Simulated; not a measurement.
Input and command of a calculation (plane waves; scalar-relativistic PAW potentials unless the input names others):

```yaml
crystal:
  lattice:
    - [2.9039016159, 0.0, 0.0]
    - [-1.4519508079, 2.5148525694, 0.0]
    - [0.0, 0.0, 52.673105232]
  atoms:
    - { symbol: Mn, position: [0.3333333333, 0.6666666667, 0.4508615593], spin: 3.48 }
    - { symbol: Mn, position: [0.6666666667, 0.3333333333, 0.4050753619], spin: 3.48 }
    - { symbol: "N", position: [0.0, 0.0, 0.4279515849], spin: -0.15 }
    - { symbol: F, position: [0.0, 0.0, 0.4755304216], spin: 0.14 }
    - { symbol: F, position: [0.0, 0.0, 0.3803333024], spin: 0.14 }
    - { symbol: Mn, position: [0.0, 0.0, 0.5949256198], spin: 3.48 }
    - { symbol: Mn, position: [0.6666666667, 0.3333333333, 0.5491415505], spin: 3.48 }
    - { symbol: "N", position: [0.3333333333, 0.6666666667, 0.572047614], spin: -0.15 }
    - { symbol: F, position: [0.3333333333, 0.6666666667, 0.6196676496], spin: 0.14 }
    - { symbol: F, position: [0.3333333333, 0.6666666667, 0.5244653359], spin: 0.14 }
  periodic: [true, true, false]
basis:
  ecutwfc: 420
kpoints:
  mp_grid: { grid: [12, 12, 1] }
hamiltonian:
  xc: pbe
  dispersion: d3bj
  hubbard: { sites: [{ species: Mn, l: f, u_eff: 30.0 }] }
scf:
  occupations: { method: gaussian, width: 0.1 }
  max_iter: 60
output:
  forces: true
  eigenvalues: true
  stress: true
magnetization:
  spin_polarized: true
```

```bash
dft run input.yaml --threads 4 --pin off --max-ram 10240MiB --backend cpu --events-out ev --progress --plain --runs-dir out
```

Task: Will this input run?

Result: The program refuses it, because of a U on a shell that isn't there (hamiltonian.hubbard: not typed → {"sites": [{"species": "Mn", "l": "f", "u_eff": 30.0}]}). Without that key it is accepted.

Abridged log:
```
Error: inconsistent input (hamiltonian.hubbard.sites[].l, hamiltonian.hubbard.sites[].shell): the file of Mn doesn't list 4f, and it can't be added: PBE doesn't bind the shell 4f of the free atom, whose level lies at +1.09 eV. Type an atom or ion with it (hamiltonian.pseudopotentials.projection_atoms), take another file or name another shell
```